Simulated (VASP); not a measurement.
# Co: convergence, spin and orbital moments with spin-orbit coupling

Co, P6_3/mmc (no. 194), 2 atoms in the cell. LDA, spin-orbit coupling; PAW potentials Co (LDA set). VASP 6.6.1.

Wanted: orbital moments along the spin within 0.004 muB; sizes of the spin moments within 0.02 muB.

U: none.

POSCAR:
```
Co
1.0
    2.4719999032      0.0000000000      0.0000000000
   -1.2359999516      2.1408147143      0.0000000000
    0.0000000000      0.0000000000      4.0211440800
Co
2
Direct
    0.6666666667      0.3333333333      0.7500000000
    0.3333333333      0.6666666667      0.2500000000
```

The series start from Symmetry (ISYM): -1; Electronic algorithm: Normal; Density mixing: linear for magnets; LMAXMIX: 4; Cutoff (eV): 430; k-point spacing (1/Å): 0.31; Smearing: MP 0.1. Each series keeps the choices made before it, and each single choice may use up half of a tolerance.

## Symmetry (ISYM)

| Symmetry (ISYM) | Orbital moments along the spin, largest deviation (muB) | Sizes of the spin moments, largest deviation (muB) | SCF iterations | Time (s) |
|---|---|---|---|---|
| -1 | 0.0000 | 0.000 | 16 | 142 |
| 2 | 0.0000 | 0.000 | 16 | 43 |

Chosen: 2, the fastest of those that stay within half of the tolerance.

## Electronic algorithm

| Electronic algorithm | Orbital moments along the spin, largest deviation (muB) | Sizes of the spin moments, largest deviation (muB) | SCF iterations | Time (s) |
|---|---|---|---|---|
| Normal | 0.0000 | 0.000 | 16 | 43 |
| Fast | 0.0000 | 0.000 | 16 | 46 |
| All | 0.0000 | 0.000 | 21 | 46 |

Chosen: Normal; no other choice that stays within half of the tolerance saves 30 % of the time.

## Density mixing

| Density mixing | Orbital moments along the spin, largest deviation (muB) | Sizes of the spin moments, largest deviation (muB) | SCF iterations | Time (s) |
|---|---|---|---|---|
| linear for magnets | 0.0000 | 0.000 | 16 | 43 |
| default | 0.0000 | 0.000 | 15 | 37 |
| AMIX 0.2, AMIX_MAG 0.8 | 0.0000 | 0.000 | 15 | 37 |

Chosen: linear for magnets.

## LMAXMIX

| LMAXMIX | Orbital moments along the spin, largest deviation (muB) | Sizes of the spin moments, largest deviation (muB) | SCF iterations | Time (s) |
|---|---|---|---|---|
| 4 | 0.0000 | 0.000 | 16 | 43 |
| 2 | 0.0000 | 0.000 | 16 | 38 |

Chosen: 4.

## Cutoff (eV)

| Cutoff (eV) | Orbital moments along the spin, largest deviation (muB) | Sizes of the spin moments, largest deviation (muB) | SCF iterations | Time (s) |
|---|---|---|---|---|
| 300 | 0.0000 | 0.002 | 14 | 21 |
| 360 | 0.0000 | 0.001 | 14 | 27 |
| 430 | 0.0000 | 0.000 | 16 | 43 |
| 520 | 0.0000 | 0.000 | 16 | 41 |
| 600 (reference) | 0.0000 | 0.000 | 16 | 46 |

Chosen: 300, the loosest value from which every tighter one stays within half of the tolerance.

## k-point spacing (1/Å)

| k-point spacing (1/Å) | Orbital moments along the spin, largest deviation (muB) | Sizes of the spin moments, largest deviation (muB) | SCF iterations | Time (s) |
|---|---|---|---|---|
| 0.42 | 0.0010 | 0.038 | 16 | 8.6 |
| 0.31 | 0.0070 | 0.056 | 14 | 21 |
| 0.23 | 0.0020 | 0.014 | 15 | 41 |
| 0.17 | 0.0020 | 0.014 | 15 | 110 |
| 0.14 (reference) | 0.0000 | 0.000 | 14 | 174 |

Chosen: 0.14; the next looser run is off by more than half of the tolerance, so convergence isn't shown beyond this value.

## Smearing

| Smearing | Orbital moments along the spin, largest deviation (muB) | Sizes of the spin moments, largest deviation (muB) | SCF iterations | Time (s) |
|---|---|---|---|---|
| MP 0.2 | 0.0000 | 0.001 | 15 | 183 |
| MP 0.1 | 0.0010 | 0.006 | 14 | 174 |
| MP 0.05 | 0.0010 | 0.009 | 15 | 180 |
| tetrahedron (reference) | 0.0000 | 0.000 | 15 | 188 |

Chosen: MP 0.2.

These runs use the 21 × 21 × 12 mesh, and narrower widths need denser meshes.

## All choices together

| Input | Orbital moments along the spin, largest deviation (muB) | Sizes of the spin moments, largest deviation (muB) | Time (s) |
|---|---|---|---|
| chosen settings | 0.0010 | 0.001 | 183 |
| reference settings throughout | 0.0000 | 0.000 | 1684 |

The chosen settings stay within the tolerance of the reference run, but the reference itself isn't shown to be converged in: k-point spacing (1/Å).

Values of the reference run: Orbital moments along the spin: 0.069, 0.07 μB; Sizes of the spin moments: 1.554, 1.556 μB.

## The input

INCAR:
```
PREC = Accurate
ENCUT = 300
EDIFF = 1E-7
NELM = 200
ALGO = Normal
ISMEAR = 1
SIGMA = 0.2
LREAL = False
LASPH = True
LMAXMIX = 4
LORBIT = 11
LWAVE = False
LCHARG = False
GGA = CA
VOSKOWN = 1
GGA_COMPAT = False
ISYM = 2
LSORBIT = True
LORBMOM = True
MAGMOM = 2.5 0 0 2.5 0 0
NBANDS = 34
AMIX = 0.2
BMIX = 1E-4
AMIX_MAG = 0.8
BMIX_MAG = 1E-4
```

KPOINTS:
```
Automatic mesh
0
Gamma
  21 21 12
  0 0 0
```

Commands:
```
cat potpaw_LDA.64/Co/POTCAR > POTCAR
mpirun -np 4 vasp_ncl > vasp.out
```

The chosen input took VASP 6.6.1 183 s on 4 cores (AMD EPYC 9R45 (Zen 5)), a shared host.
